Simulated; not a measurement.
Set up this calculation, as the native input.

```
Task                : relaxation of cell and atoms
Functional          : PBE
Dispersion          : D4
Potentials or basis : built-in PAW
Cutoff              : 420 eV (not typed: the program's choice for these potentials)
k mesh              : 9 × 9 × 7
Occupations         : fermi-dirac, width 0.05 eV
Spin                : no spin polarisation
```

The system is TiO.

```
CELL_PARAMETERS angstrom
3.00939 0.00000 0.00000
0.00000 3.00939 0.00000
0.00000 0.00000 3.68042
ATOMIC_POSITIONS crystal
Ti 0.00000 0.00000 0.00000
O 0.00000 0.00000 0.50000
```

The cell was built by a generator and needn't be a form met in nature.

The input as run:

input.yaml

```yaml
crystal:
  lattice:
    - [3.00939, 0.0, 0.0]
    - [0.0, 3.00939, 0.0]
    - [0.0, 0.0, 3.68042]
  atoms:
    - { symbol: Ti, position: [0.0, 0.0, 0.0] }
    - { symbol: O, position: [0.0, 0.0, 0.5] }
hamiltonian:
  xc: pbe
  pseudopotentials: { kind: paw }
  dispersion: d4
kpoints:
  mp_grid: { grid: [9, 9, 7] }
scf:
  occupations: { method: fermi_dirac, width: 0.05 }
output:
  forces: true
  stress: true
  eigenvalues: true
relax:
  f_tol: 0.01
  max_steps: 40
  cell: { stress_tol: 0.05 }
```

Potentials or basis: built-in PAW.

Launch:

```console
$ dft run input.yaml --threads 2 --pin off --max-ram 5632MiB --backend cpu --events-out ev --progress --plain --runs-dir out
```

It gave:

```yaml
Relaxed_volume: 16.24 Å³/atom
Relaxed_cell: a = 2.975 Å, b = 2.975 Å, c = 3.670 Å, α = 90.00°, β = 90.00°, γ = 90.00°
Space_group_after_relaxing_to_0.05_Å: P4/mmm (No. 123)
Energy_gained_by_relaxing: 1.8 meV/atom
Ionic_steps: 7
Pressure_after_relaxing: 0.0 GPa
Band_gap_on_the_k_mesh: none (metal or under the smearing width)
```

Caveat: the plane-wave basis is chosen anew once the cell has moved, so the energies of steps on either side of that aren't comparable; the pressure holds a Pulay correction of +0.4 GPa for the finite cutoff; semilocal functionals often make such compounds metallic where correlation or magnetic order opens a gap, which also shifts bond lengths; pairwise dispersion overbinds metals, which lowers pressure and volume.

Wall time 6.7 s on 2 threads of Arm Neoverse V2, with other jobs on the host, peak memory 0.32 GiB.
